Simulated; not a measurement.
## Energy ranking of CaTaO6 structures

Computed with DFT PBE, scalar-relativistic, plane waves, PAW. Settings: cutoff 420 eV, Γ-centred meshes spaced at most about 0.3 Å⁻¹, and about 0.25 Å⁻¹ or finer for metals (2π included), Gaussian smearing. Spin is collinear in cells that carry moments; the others ran without spin or lost their moments.

Formation energies are uncorrected and refer to the elements' standard structures at the same level (O₂ as a molecule).

These are static total energies at zero pressure. Only the structures computed here compete, so a lower one can exist. These runs have no spin–orbit coupling, which can matter for Ta. Kohn–Sham gaps at this level usually fall short of measured ones. In C2, C2/m, P312 an odd number of electrons in the primitive cell allows no gap without spin; a larger cell or a magnetic state could open one. A magnetic state wasn't ruled out in cells without spin, among them C2, C2/m, P312. The magnetic state reached may not be the lowest.

Invented guesses were relaxed alike, and ends that match in structure, energy and magnetic state were merged. ΔE counts from the first row. Coordination counts O atoms around Ca and Ta (those within 1.25 times the shortest such distance or 1.15 times the sum of covalent radii; a plus sign parts nearer from farther groups).

```
#                                        reached from  type and space group  atoms  Å³/atom    coordination  ΔE (meV/atom)  gap on mesh (eV)           moments
1  a relaxed cell, shaken at random and relaxed again            C2 (No. 5)      8     13.4    Ca 8, Ta 2+4              0              0.00              none
2              TiAgF6 type (P-1), changed on relaxing         C2/m (No. 12)      8     14.7  Ca 2+4, Ta 2+4             61              0.00              none
3                                     LiVF6 type (Cm)            Cm (No. 8)      8     17.2  Ca 5+2, Ta 4+2            108              1.00  parallel, 0.3 μB
4                 a cell proposed by chemical analogy        P312 (No. 149)      8     17.0      Ca 6, Ta 6            189              0.00              none
```

The lowest: Space group C2 (No. 5), monoclinic, a = 7.977 Å, b = 5.306 Å, c = 5.868 Å, β = 120.3°. Ca has 8 O at 2.45–2.62 Å, 2 O at 3.38 Å, 2 O at 3.54 Å and 4 Ta at 3.59–3.67 Å; Ta is surrounded by 2 O at 1.85 Å, 4 O at 2.10–2.13 Å, 2 O at 2.80 Å, 2 O at 3.03 Å and 4 Ca at 3.59–3.67 Å; around O on its first site lie 1 O at 1.39 Å, 1 Ta at 2.13 Å and 1 Ca at 2.45 Å; O on its second site has 1 O at 1.39 Å, 1 Ta at 2.10 Å and 1 Ca at 2.50 Å; O on its third site has 1 Ta at 1.85 Å, 2 Ca at 2.50–2.62 Å and 1 O at 2.50 Å. Its energy over the elements is −1.75 eV/atom. Whether it is stable depends on the other phases of the system, which aren't compared here. An observed structure of this formula, if there is one, may be missing.

```
Ca Ta O
1.0
     3.98859   -2.65277    0.00000
     3.98859    2.65277    0.00000
    -2.95707    0.00000    5.06860
Ca Ta O
1 1 6
Direct
  0.57156 0.42844 0.50000
  0.98788 0.01212 0.00000
  0.62341 0.98077 0.10031
  0.40975 0.81024 0.89819
  0.68600 0.98685 0.67242
  0.01315 0.31400 0.32758
  0.18976 0.59025 0.10182
  0.01923 0.37659 0.89969
```

The second: Space group C2/m (No. 12), monoclinic, a = 8.058 Å, b = 5.804 Å, c = 5.836 Å, β = 120.3°. Ca is surrounded by 2 O at 2.23 Å, 4 O at 2.55 Å, 8 O at 3.45–3.54 Å and 2 Ta at 3.59 Å; around Ta lie 2 O at 1.87 Å, 4 O at 2.09 Å, 4 O at 2.99 Å and 2 Ca at 3.59 Å; O on a site of symmetry 1 has 1 O at 1.40 Å, 1 Ta at 2.09 Å and 1 Ca at 2.55 Å; around O on a site of symmetry m lie 1 Ta at 1.87 Å and 1 Ca at 2.23 Å. Counting O atoms around Ca and Ta, the first has Ca 8, Ta 2+4 and the second has Ca 2+4, Ta 2+4. The first and the second both hold O–O pairs. Cells relaxed within their symmetry can be saddle points.

```
Ca Ta O
1.0
     4.02888   -2.90194    0.00000
     4.02888    2.90194    0.00000
    -2.94814    0.00000    5.03624
Ca Ta O
1 1 6
Direct
  0.50000 0.50000 0.50000
  0.00000 0.00000 0.00000
  0.60767 0.08964 0.09008
  0.39233 0.91036 0.90992
  0.81359 0.81359 0.63827
  0.18641 0.18641 0.36173
  0.08964 0.60767 0.09008
  0.91036 0.39233 0.90992
```

Some structure types and database cells were kept out of the candidates from the start, so a known form may be missing.
